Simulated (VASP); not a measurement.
# AgCl: self-consistent run

AgCl, I4mm (no. 107), 2 atoms in the cell. HSE06; PAW potentials Ag, Cl (PBE set).

What the run is for: forces.

## Input

INCAR.step1:
```
SYSTEM = AgCl
ALGO = Normal ; EDIFF = 1E-5
EFERMI = MIDGAP ; ENCUT = 390
GGA = PE ; GGA_COMPAT = .FALSE.
ISIF = 2 ; ISMEAR = 0
KPAR = 2 ; LASPH = .TRUE.
LCHARG = .FALSE. ; LREAL = .FALSE.
LWAVE = .TRUE. ; NELM = 120
PREC = Accurate ; SIGMA = 0.03
```

INCAR.step2, as INCAR.step1 but for:
```
- EDIFF = 1E-5
- LWAVE = .TRUE.
+ EDIFF = 0.001
+ HFSCREEN = 0.2
+ ISTART = 1
+ LHFCALC = .TRUE.
+ LWAVE = .FALSE.
+ PRECFOCK = Fast
```

KPOINTS:
```
Automatic mesh
0
Gamma
  6 6 6
  0 0 0
```

POSCAR:
```
AgCl
1.0
    0.0000000000      2.7350000000      2.7076500000
    2.7350000000      0.0000000000      2.7076500000
    2.7350000000      2.7350000000      0.0000000000
Ag Cl
1 1
Direct
    0.0000000000      0.0000000000      0.0000000000
    0.5146252300      0.5146252300      0.4853747700
```

Commands (each step's output is kept before the next begins):
```
cat potpaw_PBE.64/Ag/POTCAR potpaw_PBE.64/Cl/POTCAR > POTCAR
cp INCAR.step1 INCAR
mpirun -np 2 vasp_std > vasp.out
cp INCAR.step2 INCAR
mpirun -np 2 vasp_std > vasp.out
```

## Result

- Pressure (GPa): 4.57
- Gap on the mesh (eV): 2.379
- Fermi level (eV): 4.660

Levels at the zone centre (eV from the valence top there):

| 1 | 2 | 3 |
|---|---|---|
| -0.075 | 0.000 | 4.741 |

The largest force is 0.155 eV/A.

VASP 6.6.1 took 344 s on 2 cores (Intel Xeon Platinum 8375C @ 2.90GHz (Ice Lake)), a shared host.
